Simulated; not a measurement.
**Structure optimisation: ytterbium, hcp**

Theory: DFT, PBEsol, plane waves (420 eV) with PAW, scalar-relativistic. (PAW data from PBE, frozen cores regenerated.)

k-point mesh 9×9×5, Fermi-Dirac smearing 0.1 eV, no spin polarisation. Cell and atoms relax.

Starting structure:

```yaml
crystal:
  lattice:
    - [3.8793238081, 0.0, 0.0]
    - [-1.939661904, 3.3595929673, 0.0]
    - [0.0, 0.0, 6.3349357786]
  atoms:
    - { symbol: Yb, position: [0.3333333333, 0.6666666667, 0.25] }
    - { symbol: Yb, position: [0.6666666667, 0.3333333333, 0.75] }
hamiltonian:
  xc: pbesol
  pseudopotentials:
    kind: paw
    paw:
      Yb: "pseudopotentials/Yb.paw"
basis:
  ecutwfc: 420
  fft_grid_basis: typed
kpoints:
  mp_grid: { grid: [9, 9, 5], shift: [0, 0, 0] }
magnetization:
  spin_polarized: false
scf:
  occupations: { method: fermi_dirac, width: 0.1 }
relax:
  max_steps: 60
  f_tol: 0.01
  cell: {}
```

**Question.** The pressure at the start is -3.2 GPa. By how much does the volume change?

**Answer.** From 41.28 to 32.28 Å³ per atom, -21.8 %. The final cell has a = 3.568 Å, c = 5.854 Å (c/a = 1.641).

**Question.** How much energy does the relaxation gain?

**Answer.** 109.0 meV per atom.

The PBEsol relaxation behind this (2 atoms in its input) took 16 s of wall time on 2 threads of Arm Neoverse V1. The host was shared with other jobs. The program was a development build.
